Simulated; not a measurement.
Equation of state of lead, simple cubic

These are results of an electronic-structure code, DFT, r2SCAN, plane waves (500 eV) with PAW, scalar-relativistic, not measurements. (PAW data from PBE, frozen cores regenerated.)

The cell is scaled uniformly from the relaxed one, with fractional coordinates and shape fixed. Energies are extrapolated to zero smearing, pressures are those at the given smearing. Magnetic state: spin not included.

```tsv
V (Å³/atom)	E − E₀ (meV/atom)	P (GPa)
29.131	82.7	7.46
30.456	34.5	4.45
31.780	8.5	2.07
33.104	0.0	0.19
34.428	5.4	-1.30
35.752	21.7	-2.47
37.076	46.6	-3.40
```

(1) Fit a third-order Birch-Murnaghan equation.

Answers

(1) V₀ = 33.20 Å³/atom, B₀ = 41 GPa, B₀′ = 4.9.

Cost: 7 timed runs behind this (r2SCAN equation of state) took 3.2 to 6.4 s of wall time each (median 4.8 s), on one thread of Intel Xeon Platinum 8259CL (Skylake/Cascade Lake). The hosts were shared, and the program was a development build.
